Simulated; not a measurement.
CsCl built on the h-MgO prototype, relaxed with r2SCAN: the symmetry is P6_3/mmc (No. 194, hexagonal); conventional cell a = 5.939 Å, c = 6.954 Å, 53.10 Å³ an atom. Around Cs lie 5 Cl at 3.43–3.48 Å; around Cl lie 5 Cs at 3.43–3.48 Å. One-shot G0W0@PBE in a PAW code on a 6×6×2 mesh (contour deformation, no spin-orbit coupling), from a PBE gap of 4.488 eV over the mesh points (the G0W0 gap is direct on the mesh); the number N of bands summed and the screening cutoff rise together. Spin-unpolarised throughout. Whether this structure exists isn't addressed.

```tsv
N	cutoff (eV)	1000/N	G0W0 gap (eV)
498	100	2.008	6.987
1180	180	0.847	7.180
```

Problem. Lay a straight line in 1000/N through these rows.

Solution. The slope is -0.1662 eV per unit of 1000/N and the intercept 7.321 eV.

Problem. Predict the gap at N = 2275 (260 eV).

Solution. 7.321 + (-0.1662) × 0.440 = 7.248 eV; the run gives 7.266 eV, +0.018 eV from the line.

Problem. With that run's result added, what limit do the last two rows suggest?

Solution. Their slope is (7.266 − 7.180)/(0.440 − 0.847) = -0.2113, which meets 1/N = 0 at 7.36 eV, against 7.321 eV from the first line. The slope steepens, so 1/N isn't yet asymptotic and the true limit probably lies higher still; the k mesh isn't extrapolated.

Spin-orbit coupling is left out.

Cost: 3 timed runs behind this (inputs of 4 atoms) needed 43 s to 6.9 min of wall time each, on one NVIDIA H100 GPU, with 2 threads of AMD EPYC 7R13 (Zen 3). The hosts were shared, so the times are rough. The program was a development build.
